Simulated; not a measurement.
This guess for AlCu6 is about to be relaxed.

```cif
data_structure
_symmetry_space_group_name_H-M 'P 1'
_symmetry_Int_Tables_number 1
_cell_length_a 4.6387
_cell_length_b 4.6387
_cell_length_c 5.1869
_cell_angle_alpha 90.000
_cell_angle_beta 90.000
_cell_angle_gamma 90.000
_cell_volume 111.61
loop_
_atom_site_label
_atom_site_type_symbol
_atom_site_fract_x
_atom_site_fract_y
_atom_site_fract_z
_atom_site_occupancy
Al1 Al 0.50000 0.50000 0.22662 1
Cu1 Cu 0.73906 0.73906 0.76531 1
Cu2 Cu 0.26094 0.26094 0.76531 1
Cu3 Cu 0.26094 0.73906 0.76531 1
Cu4 Cu 0.73906 0.26094 0.76531 1
Cu5 Cu 0.50000 0.00000 0.10618 1
Cu6 Cu 0.00000 0.50000 0.10618 1
```

Level of theory: DFT PBE, scalar-relativistic, plane waves, PAW. Cutoff 420 eV, Gaussian smearing, Γ-centred meshes. Cell and atoms relax first on a coarse mesh, the cell is then made exact in the group found at 0.06 to 0.08 Å, and last on a converged mesh; the steps can't lower the symmetry of their start. No spin polarisation.

A guess keeps its type if space group and coordination stay and the shape of the cell changes little (axis ratios within about 15 %, angles within 6°); the volume may change.

Question: Does it keep its structure type, or change into something else?

Answer: It doesn't keep its type. The symmetry goes from P4mm (No. 99) to P4/mmm (No. 123). The volume per atom shrinks by 16.4 %, from 15.9 to 13.3 Å³. The shortest distance goes from 2.22 Å (Cu–Cu) to 2.49 Å (Cu–Cu). Counting neighbours within 15 % of an atom's shortest distance, the start has Al 4, Cu 6 and the end Al 12, Cu 10. In detail, at the end around Al lie 12 Cu at 2.56–2.57 Å; Cu on a site of symmetry m2m has 8 Cu at 2.49–2.62 Å and 2 Al at 2.57 Å; Cu on a site of symmetry mmm is surrounded by 8 Cu at 2.54 Å and 2 Al at 2.56 Å.

```cif
data_structure
_symmetry_space_group_name_H-M 'P 1'
_symmetry_Int_Tables_number 1
_cell_length_a 5.1105
_cell_length_b 5.1105
_cell_length_c 3.5735
_cell_angle_alpha 90.000
_cell_angle_beta 90.000
_cell_angle_gamma 90.000
_cell_volume 93.33
loop_
_atom_site_label
_atom_site_type_symbol
_atom_site_fract_x
_atom_site_fract_y
_atom_site_fract_z
_atom_site_occupancy
Al1 Al 0.50000 0.50000 0.00000 1
Cu1 Cu 0.75595 0.75595 0.50000 1
Cu2 Cu 0.24405 0.24405 0.50000 1
Cu3 Cu 0.24405 0.75595 0.50000 1
Cu4 Cu 0.75595 0.24405 0.50000 1
Cu5 Cu 0.50000 0.00000 0.00000 1
Cu6 Cu 0.00000 0.50000 0.00000 1
```

Formation energies are uncorrected and refer to the elements' standard structures at the same level.

Question: At what energy does it end?

Answer: +0.03 eV/atom. A positive value: parting into the elements would lower its energy.

The last run used a 6×6×8 mesh (in the run's order of axes) for its 7-atom cell and Gaussian smearing of 0.10 eV. For metals, differences of a few meV/atom aren't resolved. Symmetry constrained the relaxation, so the result can be a saddle point. Another cell of the same search, in P6_3/m, lies 139 meV/atom lower, so this cell isn't the stable form at this level.

Time and hardware: 3 of the runs behind this (PBE cell relaxation; inputs of 7 to 14 atoms) took 50 s to 2.2 min of wall time each, on one thread of Intel Xeon 6975P-C (Granite Rapids). Launch command: `dft run input.yaml --threads 1 --pin off --max-ram 2560MiB --backend cpu --events-out ev --progress --plain --runs-dir out`. The hosts were shared with other jobs. The program was a development build.
